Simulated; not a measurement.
CaCl2, CaBr2, CaI2: one prototype (2H monolayer), with Cl, Br, I on the same site. Each was relaxed with r2SCAN in a PAW code, and the gaps are read on those cells (d direct, i indirect). No spin polarisation and no zero-point or thermal terms; whether a cell exists isn't addressed.

| compound | a (Å) | gap, PBE (eV) | gap, r2SCAN (eV) | gap, HSE06 (eV) |
| --- | --- | --- | --- | --- |
| CaCl2 | 3.906 | 4.80 i (K–Γ (0.40) → M) | 5.27 i ((0.188, 0.208, 0) → M) | 6.24 i ((0.188, 0.208, 0) → M) |
| CaBr2 | 4.077 | 4.23 d (M) | 4.68 i (M–K (0.25) → M) | 5.47 i (M–K (0.25) → M) |
| CaI2 | 4.360 | 3.30 i (Γ → M) | 3.71 i (Γ → M) | 4.31 i (Γ → M) |

From CaCl2 to CaBr2, a changes by +0.171 Å and the HSE06 gap by -0.77 eV. From CaBr2 to CaI2, a changes by +0.283 Å and the HSE06 gap by -1.16 eV.

No spin-orbit coupling is included; it can move band edges with weight on the heavy atoms by tenths of an eV.

Where an edge lies off the special points, it is a point of the mesh or the k point where a search put PBE's edge or least direct gap, reused for the other functionals, whose own edges may lie a little apart.

Coordinates of k points refer to the reciprocal vectors of the primitive cell of the runs.

The meshes of the hybrids are coarse, so their gaps aren't converged to the digits shown.

Timing: 15 timed runs behind this (inputs of 3 atoms) took 8 to 53 s of wall time each (median 27 s), on 2 threads of AMD EPYC 7R13 (Zen 3), plus one NVIDIA H100 GPU for 9 of the runs. The hosts were shared, and the program was a development build.
